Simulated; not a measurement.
All numbers below come from an electronic-structure code, DFT PBE, scalar-relativistic, plane waves, PAW. Settings: cutoff 420 eV, Γ-centred meshes spaced at most about 0.3 Å⁻¹, and about 0.25 Å⁻¹ or finer for metals (2π included), Gaussian smearing. No spin polarisation.

These are static total energies at zero pressure.

Two relaxed structures of Ba2Be:

A.

```
CELL_PARAMETERS angstrom
-3.99933 3.99933 3.78119
3.99933 -3.99933 3.78119
3.99933 3.99933 -3.78119
ATOMIC_POSITIONS crystal
Ba 0.69941 0.19941 0.89882
Ba 0.80059 0.69941 0.50000
Ba 0.19941 0.30059 0.50000
Ba 0.30059 0.80059 0.10118
Be 0.25000 0.25000 0.00000
Be 0.75000 0.75000 0.00000
```

B.

```
CELL_PARAMETERS angstrom
5.77298 0.00000 0.00000
-2.88649 4.99955 0.00000
0.00000 0.00000 3.56290
ATOMIC_POSITIONS crystal
Ba 0.33333 0.66667 0.50000
Ba 0.66667 0.33333 0.50000
Be 0.00000 0.00000 0.00000
```

Question: Which form is favoured at zero pressure, and by what margin per atom?

Answer: A is lower, by 0.33 eV/atom. A has space group I4/mcm (No. 140), 40.3 Å³/atom and no gap on its mesh; B has space group P6/mmm (No. 191), 34.3 Å³/atom and no gap. Counting all near atoms (those within 1.25 times the shortest distance at each site; a plus sign parts nearer from farther groups), A has Ba 4+6, Be 10 and B has Ba 11, Be 14. The lower one is the more open, so pressure narrows the difference. Even the lower one lies +0.42 eV/atom against the reference forms of the elements (uncorrected), so neither is stable at this level. In A, Ba has 4 Be at 3.45 Å, 6 Ba at 3.95–4.08 Å and 1 Ba at 4.51 Å; around Be lie 8 Ba at 3.45 Å and 2 Be at 3.78 Å. In B, Ba has 3 Ba at 3.33 Å, 2 Ba at 3.56 Å and 6 Be at 3.78 Å; Be is surrounded by 2 Be at 3.56 Å and 12 Ba at 3.78 Å. Both come from invented guesses. Shaken at random and relaxed again, A came back.

Cells without such a test can be saddle points.
